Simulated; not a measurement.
Settings compared: ScPt3

input.yaml:

```yaml
crystal:
  lattice:
    - [4.038679, 0.0, 0.0]
    - [0.0, 4.038679, 0.0]
    - [0.0, 0.0, 4.038679]
  atoms:
    - { symbol: Pt, position: [0.0, 0.5, 0.5] }
    - { symbol: Pt, position: [0.5, 0.0, 0.5] }
    - { symbol: Pt, position: [0.5, 0.5, 0.0] }
    - { symbol: Sc, position: [0.0, 0.0, 0.0] }
  symmetry: { tolerance: 0.0003 }
kpoints:
  mp_grid: { grid: [5, 5, 5], shift: [0, 0, 0] }
magnetization:
  spin_polarized: false
scf:
  occupations: { method: gaussian, width: 0.0161 }
hamiltonian:
  pseudopotentials: { kind: paw }
  xc: r2scan
basis:
  ecutwfc: 500
output:
  forces: true
  stress: true
  eigenvalues: true
```

Run with:

```bash
dft run input.yaml --threads 1 --pin off --max-ram 2560MiB --backend cpu --events-out ev --progress --plain --runs-dir out
```

Origin of the cell: a known structure type with other elements, at an estimated volume, so it need not be a known compound.

Output of this run (shortened):

```
SCF iter   1: F=—  HF=-39755.453705 eV  Δρ=2.40e-2  dr2=5.94e-1  dr2_τ=5.73e-2
SCF iter   2: F=—  HF=-39755.393896 eV  Δρ=5.06e-3  dr2=1.31e-2  dr2_τ=1.73e-2  defer=13
SCF iter   3: F=—  HF=-39755.400520 eV  Δρ=2.81e-3  dr2=2.91e-3  dr2_τ=2.27e-4  defer=3
SCF iter   4: F=—  HF=-39755.401784 eV  Δρ=4.06e-4  dr2=7.59e-5  dr2_τ=1.12e-5  defer=3
SCF iter   5: F=—  HF=-39755.401856 eV  Δρ=1.78e-4  dr2=2.44e-5  dr2_τ=3.19e-6  defer=3
SCF iter   6: F=—  HF=-39755.401867 eV  Δρ=2.85e-5  dr2=4.92e-7  dr2_τ=1.67e-7  defer=3
SCF iter   7: F=-39755.401867 eV  HF=-39755.401867 eV  Δρ=9.53e-6  dr2=6.46e-8  dr2_τ=3.38e-9
SCF 1 converged in 7 iterations: F = -39755.401867 eV  dr2 = 6.46e-8
SCF converged after 7 iterations
Free energy (F): -39755.401867 eV
Harris-Foulkes:  -39755.401867 eV  (|F-HF|=4.41e-8)
Internal energy: -39755.401293 eV  (E = F + TS)
E sigma→0 (E₀):  -39755.401580 eV
Entropy (-TS):   -0.000574 eV (-0.144 meV/atom)
Fermi energy:    19.218502 eV
--- Per-component energies (eV) ---
  E_band       = -710.936110
  E_kinetic    = 2175.985148
  E_local      = -5681.877694  (includes V_loc(G=0)·N_el)
  E_nonlocal   = 683.707376
  E_hartree    = 2104.653556
  E_xc         = -853.054456
  E_vxc        = -1158.845229  (∫ρ·V_xc dr)
  E_paw        = -29402.888555  (= ΣΔE_a)
  E_vpaw       = -1014.210577  (= ΣTr[D̂ρ^β])
  E_aug_tail   = 0.000457  (compensation charges beyond the density's cutoff)
  E_vtau       = 74.989394  (kinetic-family band-sum trace: ∫τ·v_τ [+ j·A + Jᵃ·Aᵃ] dr)
  E_ewald      = -8780.994149
  E_core_change = -0.932975  (= ΣΔE_core)
  E_smearing   = -0.000574  (= −TS)
  Σ components = -39755.401867   (vs F -39755.401867, Δ=0.00e0)
--- Forces (eV/Å), atoms counted from 1 ---
  atom   1  Pt     0.000000    -0.000000     0.000000
  atom   2  Pt    -0.000000    -0.000000    -0.000000
  atom   3  Pt    -0.000000    -0.000000    -0.000000
  atom   4  Sc    -0.000000     0.000000    -0.000000
  max |Σ_I F_I| component: 0.0 eV/Å
--- Stress (GPa, compression-positive) ---
       -8.214094       0.000000       0.000000
       -0.000000      -8.214094       0.000000
        0.000000       0.000000      -8.214094
  P = ⅓ Tr σ = -8.2141 GPa (-82.141 kbar)
```

The same input was run again with these changes:

1. `scf.mixing.preconditioner` default → kerker_dos
2. `basis.ecutwfc` 500 → "800 eV"; `kpoints.mp_grid.shift` [0, 0, 0] → [0.5, 0.5, 0.5]; `scf.initial_density.chi_scale` default → 0.0
3. `hamiltonian.xc` r2scan → pbe; `scf.n_extra_bands` default → 4
4. `scf.occupations` { method: gaussian, width: 0.0161 } → { method: fixed }; `scf.max_iter` default → 80

```csv
run,end,SCF iterations,P (GPa),max force component (eV/Å),moment (μB),ΔE(σ→0) (meV/atom)
base,converged,7,-8.21,0.000,–,0
1,converged,9,-8.21,0.000,–,0.00
2,converged,10,-9.22,0.000,–,7.92
3,converged,8,-4.02,0.000,–,–
4,input refused,0,–,–,–,–
```

Energies are compared only where functional, datasets, charge and starting cell are the same.

Caveats of the base run: no moments, though an odd count or open d shells may carry them; no spin-orbit coupling, though heavy elements are present; the k mesh is coarse if the cell is a metal.

The base run ran for 3.2 s on 1 thread of Arm Neoverse V2, with other jobs on the host, peak memory 0.43 GiB, from the program's own first density.
